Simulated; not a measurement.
Wurtzite GaSb, relaxed with r2SCAN, was run in a plane-wave code under altered settings. All numbers are computed, without spin polarisation but where a row says otherwise.

```xyz
4
Lattice="4.3236 0.0000 0.0000 -2.1618 3.7444 0.0000 0.0000 0.0000 7.1200" Properties=species:S:1:pos:R:3 pbc="T T T"
Ga    0.0000    2.4963    0.0032
Ga    2.1618    1.2481    3.5632
Sb    0.0000    2.4963    2.6668
Sb    2.1618    1.2481    6.2268
```

The base run's other keys:
```yaml
kpoints:
  mp_grid: { grid: [6, 6, 2] }
hamiltonian:
  xc: hse06
scf:
  occupations: { method: fermi_dirac, width: 0.02 }
  n_extra_bands: 5
```

It takes 18 iterations with 2249 plane waves at 420 eV and 14 k points, and leaves a mean stress of +0.12 GPa. The gap over this mesh is 0.699 eV.

Outcomes, with energy and stress as changes against the base:
```csv
setting,outcome,ΔF (meV/atom),Δ mean stress (GPa),gap on the mesh (eV),iterations
scf.exx.ecutfock_ratio: 2,converged,+0.1,0.0,0.699,18
"PBE hybrid, exx coeff 0.2, omega 0.3 1/Å",converged,–,+0.5,0.472,20
basis.ecutwfc: 200,"converged, warned",+9354,+5.1,0.178,25
crystal.symmetry.detect: false,cut off,–,–,–,21
```
A dash marks a value that wasn't obtained or can't be compared. «Cut off» means the job's short time limit, which needn't be the setting's fault. Stress is positive in compression. The base's mesh is coarse for a hybrid, so its own values aren't converged.

- PBE hybrid, exx coeff 0.2, omega 0.3 1/Å. That is 20 % exact exchange, screened with ω = 0.3 1/Å, against HSE06's 25 % screened at 0.208 1/Å. The mean stress moves by +0.5 GPa and the gap on the mesh by -0.227 eV (to 0.472). Totals of different functionals aren't comparable.
- basis.ecutwfc: 200. 713 plane waves in place of 2249. The free energy moves by +9354 meV an atom, the mean stress by +5.1 GPa and the gap on the mesh by -0.522 eV (to 0.178). The basis is too small: these are errors of the cutoff. Warned: cutoff below recommended.
- crystal.symmetry.detect: false. The run had no result when its short time limit came, after 21 iterations (the base needs 18).

Within 1 meV an atom, 0.1 GPa and 0.005 eV of the base stay: scf.exx.ecutfock_ratio: 2.

Spin-orbit coupling is left out, which matters wherever the heavy atoms make up the band edges.

The program warns that its thresholds are loose for a hybrid's stress.

The meshes of the hybrids are coarse, so their gaps aren't converged to the digits shown.

Time and hardware: 5 timed runs behind this (inputs of 4 atoms; 1 unconverged or failed) lasted 13 s to 2.6 min of wall time each (median 28 s), on 4 threads (processor not recorded). Among them: HSE06 single point, 29 s. Launch command: `dft run input.yaml --threads 4 --pin off --max-ram 3686MiB --backend cpu --events-out ev --progress --plain --runs-dir out`. The program was a development build.
